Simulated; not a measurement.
The calculation used an electronic-structure code, DFT PBE, scalar-relativistic, plane waves, PAW. All cells share a 420 eV cutoff and Γ-centred k meshes spaced about 0.3 Å⁻¹ or finer (0.25 for metals, 2π included). No spin polarisation.

Temperature and zero-point effects are left out.

Two forms of Be2CdTe3 were relaxed alike.

A.

Space group Imm2 (No. 44). a = 4.170 Å, b = 12.617 Å, c = 6.046 Å, α = 90.00°, β = 90.00°, γ = 90.00°
```
atom  site  symmetry       x       y       z
  Be    4d       m.. 0.5000  0.1712  0.4996
  Cd    2a       mm2  0.0000  0.0000  0.9932
  Te    4d       m.. 0.0000  0.1848  0.7249
  Te    2b       mm2  0.5000  0.0000  0.3077
```

B.

Space group Cmc2_1 (No. 36). a = 12.614 Å, b = 7.297 Å, c = 6.893 Å, α = 90.00°, β = 90.00°, γ = 90.00°
```csv
atom,site,symmetry,x,y,z
Be,8b,1,0.3280,0.1592,0.5004
Cd,4a,m..,0.5000,0.3255,0.9998
Te,8b,1,0.3135,0.1497,0.8597
Te,4a,m..,0.5000,0.7072,0.9100
```

Question: Which would you expect to be lower, and how large is the difference?

Answer: B is lower, by 10 meV/atom. A has Be and Cd ordered on zinc blende sites, space group Imm2 (No. 44), 26.5 Å³/atom and a gap of 1.76 eV on its mesh; B has Be and Cd ordered on wurtzite sites, space group Cmc2_1 (No. 36), 26.4 Å³/atom and a gap of 1.95 eV. Counting Te atoms around Be and Cd (those within 1.25 times the shortest such distance or 1.15 times the sum of covalent radii, 1.27 where that leaves under three), A and B both have Be 4, Cd 4. Both come from trial cells of a structure search.

Spin–orbit coupling, which can matter for Te, is left out. Kohn–Sham gaps at this level usually fall short of measured ones. The missing spin–orbit coupling can work the other way here. With atoms moved at random, B came back. A had no clear such test and can be a saddle point.

Of two of the runs behind this (PBE cell relaxation; inputs of 6 to 12 atoms), the shorter needed 4.5 min of wall time and the longer 5.3 min, on one thread of Arm Neoverse V2. Launch command: `dft run input.yaml --threads 1 --pin off --max-ram 2560MiB --backend cpu --events-out ev --progress --plain --runs-dir out`. The hosts were shared, so the times are rough. The program was a development build.
